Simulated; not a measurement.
A crystal relaxed with r2SCAN in a plane-wave code has space group Amm2 (No. 38) and a = 3.412 Å, b = 6.858 Å, c = 9.705 Å.

```
atom  site       x       y       z
  Xx    2a  0.0000  0.5000  0.4988
  In    4e  0.5000  0.2508  0.7503
  In    2a  0.0000  0.5000  0.9983
   N    2b  0.5000  0.5000  0.6059
   N    4d  0.0000  0.2290  0.8857
   N    2b  0.5000  0.5000  0.1251
```

With r2SCAN the gap is 0.53 eV and direct, at Γ. The HSE06 gap is direct at Γ: 1.21 eV. Meshes: r2SCAN 8×6×6, HSE06 4×4×4.

Problem. Which element is Xx?
A. Al
B. Ga
C. B
D. Tl

Solution. A. Xx is Al: AlIn3N4, ordered on the zincblende lattice (Amm2) with 8 atoms a cell. Al has 4 N at 1.92–2.00 Å; In has 4 N at 2.11–2.21 Å; In has 4 N at 2.10–2.16 Å; N has 2 Al at 2.00 Å and 2 In at 2.21 Å; N has 1 Al at 1.92 Å and 3 In at 2.16 Å; N has 4 In at 2.10–2.11 Å.

No spin polarisation and no zero-point or thermal motion; the cell was built from a prototype and may be hypothetical.

No spin-orbit coupling is included; it can move band edges with weight on the heavy atoms by tenths of an eV.

The meshes of the hybrids are coarse, so their gaps aren't converged to the digits shown.

Cost: 6 timed runs behind this (inputs of 8 atoms) took 15 s to 2.1 min of wall time each (median 38 s), on 4 threads of Arm Neoverse V1. Of these: r2SCAN single point, 30 s; r2SCAN relaxation, 38 s; HSE06 single point, 2.1 min. This isn't a like-for-like benchmark. The hosts were shared, and the program was a development build.
